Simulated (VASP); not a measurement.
Write the native input for VASP 6.6.1 that does the following.

```
Task                   : single point
Functional             : r2SCAN
Potentials or basis    : VASP PAW PBE potentials, release 64 (Cd, Br)
Cutoff                 : 520 eV
k mesh                 : 6 × 6 × 6
Occupations            : gaussian, width 0.01 eV
Spin                   : no spin polarisation
Dipole correction      : no
Further INCAR settings : ALGO = Normal; EDIFF = 1e-06; NBANDS = 20
```

Crystal: CdBr2.

```
Cd Br
1.0
     0.00000    3.36632    3.36632
     3.36632    0.00000    3.36632
     3.36632    3.36632    0.00000
Cd Br
1 2
Cartesian
  0.0000 0.0000 0.0000
  1.6832 1.6832 1.6832
  5.0495 5.0495 5.0495
```

The cell was built by a generator and needn't be a form met in nature.

The cell isn't the ideal one: hydrostatic strain -3.0%.

One way to write it, as run:

POSCAR

```
CdBr2
1.0
    0.0000000000      3.3663165384      3.3663165384
    3.3663165384      0.0000000000      3.3663165384
    3.3663165384      3.3663165384      0.0000000000
Cd Br
1 2
Direct
    0.0000000000      0.0000000000      0.0000000000
    0.2500000000      0.2500000000      0.2500000000
    0.7500000000      0.7500000000      0.7500000000
```

INCAR.step1

```
PREC = Accurate ; ENCUT = 520
ISMEAR = 0 ; SIGMA = 0.01
LREAL = False ; LASPH = True
NELM = 60 ; NBANDS = 20
GGA = PE ; ALGO = Normal
EDIFF = 1E-4 ; LWAVE = True
LCHARG = False
```

INCAR.step2

```
PREC = Accurate ; ENCUT = 520
EDIFF = 1E-6 ; ISMEAR = 0
SIGMA = 0.01 ; LREAL = False
LASPH = True ; NELM = 60
ALGO = Normal ; ISIF = 2
LWAVE = False ; LCHARG = False
METAGGA = R2SCAN ; LMIXTAU = True
NBANDS = 20 ; ISTART = 1
```

KPOINTS

```
regular mesh
0
Gamma
  6 6 6
```

Potentials or basis: VASP PAW PBE potentials, release 64 (Cd, Br).

Run with:

```bash
$ cat potpaw_PBE.64/Cd/POTCAR potpaw_PBE.64/Br/POTCAR > POTCAR
$ cp INCAR.step1 INCAR
$ mpirun -np 1 vasp_std > vasp.out
$ cp INCAR.step2 INCAR
$ mpirun -np 1 vasp_std > vasp.out
```

Results of the run:

| Item | Value |
| --- | --- |
| Pressure | 5.4 GPa |
| Band gap on the k mesh | 1.18 eV, indirect (least direct gap 2.28 eV) |

Caveat: the PAW data sets were made with another functional, which shifts forces and pressure a little.

It took 69 s on 1 thread of Intel(R) Xeon(R) Platinum 8559C (Emerald Rapids), on a shared host, peak memory 0.21 GiB.
